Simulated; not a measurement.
All numbers below come from DFT PBE, scalar-relativistic, plane waves, PAW. Settings: cutoff 420 eV, Γ-centred meshes spaced at most about 0.3 Å⁻¹, and about 0.25 Å⁻¹ or finer for metals (2π included), Gaussian smearing. No spin polarisation.

These are static total energies at zero pressure.

**Question.** Which of these relaxed structures of Al₂P₃ is the lowest in energy?
A.

```cif
data_structure
_symmetry_space_group_name_H-M 'P4/mmm'
_symmetry_Int_Tables_number 123
_cell_length_a 4.6559
_cell_length_b 4.6559
_cell_length_c 4.7692
_cell_angle_alpha 90.000
_cell_angle_beta 90.000
_cell_angle_gamma 90.000
_cell_volume 103.38
loop_
_atom_site_label
_atom_site_type_symbol
_atom_site_symmetry_multiplicity
_atom_site_Wyckoff_symbol
_atom_site_fract_x
_atom_site_fract_y
_atom_site_fract_z
_atom_site_occupancy
Al1 Al 2 f 0.50000 0.00000 0.00000 1
P1 P 2 e 0.50000 0.00000 0.50000 1
P2 P 1 a 0.00000 0.00000 0.00000 1
```

B.

```cif
data_structure
_symmetry_space_group_name_H-M 'Amm2'
_symmetry_Int_Tables_number 38
_cell_length_a 3.2192
_cell_length_b 11.1408
_cell_length_c 5.0570
_cell_angle_alpha 90.000
_cell_angle_beta 90.000
_cell_angle_gamma 90.000
_cell_volume 181.37
loop_
_atom_site_label
_atom_site_type_symbol
_atom_site_symmetry_multiplicity
_atom_site_Wyckoff_symbol
_atom_site_fract_x
_atom_site_fract_y
_atom_site_fract_z
_atom_site_occupancy
Al1 Al 4 e 0.50000 0.63916 0.52191 1
P1 P 4 e 0.50000 0.64647 0.99865 1
P2 P 2 a 0.00000 0.00000 0.82536 1
```

C.

```cif
data_structure
_symmetry_space_group_name_H-M 'P4/mmm'
_symmetry_Int_Tables_number 123
_cell_length_a 3.3561
_cell_length_b 3.3561
_cell_length_c 7.3897
_cell_angle_alpha 90.000
_cell_angle_beta 90.000
_cell_angle_gamma 90.000
_cell_volume 83.23
loop_
_atom_site_label
_atom_site_type_symbol
_atom_site_symmetry_multiplicity
_atom_site_Wyckoff_symbol
_atom_site_fract_x
_atom_site_fract_y
_atom_site_fract_z
_atom_site_occupancy
Al1 Al 2 g 0.00000 0.00000 0.71109 1
P1 P 2 h 0.50000 0.50000 0.83954 1
P2 P 1 d 0.50000 0.50000 0.50000 1
```

D.

```cif
data_structure
_symmetry_space_group_name_H-M 'Pn-3m:1'
_symmetry_Int_Tables_number 224
_cell_length_a 5.7827
_cell_length_b 5.7827
_cell_length_c 5.7827
_cell_angle_alpha 90.000
_cell_angle_beta 90.000
_cell_angle_gamma 90.000
_cell_volume 193.37
loop_
_atom_site_label
_atom_site_type_symbol
_atom_site_symmetry_multiplicity
_atom_site_Wyckoff_symbol
_atom_site_fract_x
_atom_site_fract_y
_atom_site_fract_z
_atom_site_occupancy
Al1 Al 4 b 0.25000 0.25000 0.25000 1
P1 P 6 d 0.00000 0.50000 0.50000 1
```

**Answer.** D. The next of these, C, lies 60 meV/atom higher. Forms: D Pn-3m; C P4/mmm; B Amm2; A P4/mmm. Counting P atoms around Al (those within 1.25 times the shortest such distance or 1.15 times the sum of covalent radii, 1.27 where that leaves under three; a plus sign parts nearer from farther groups): D has Al 6; C has Al 4+4; B has Al 5; A has Al 4. C holds P–P chains (shortest 2.37 Å) (bonds between like non-metal atoms; other contacts aren't counted). All come from invented guesses. Shaken at random and relaxed again, C falls into a cell with space group Pmmn (No. 59), 258 meV/atom lower, so it is a saddle point or a shallow minimum. The lowest form computed isn't among them: it has space group C2/m (No. 12), 16.8 Å³/atom and lies 216 meV/atom below the best shown.

In P4/mmm at 16.6 Å³/atom, Amm2, P4/mmm at 20.7 Å³/atom an odd number of electrons in the primitive cell allows no gap without spin; a larger cell or a magnetic state could open one. Cells without such a test can be saddle points. Some structure types and database cells were kept out of the candidates from the start, so a known form may be missing.
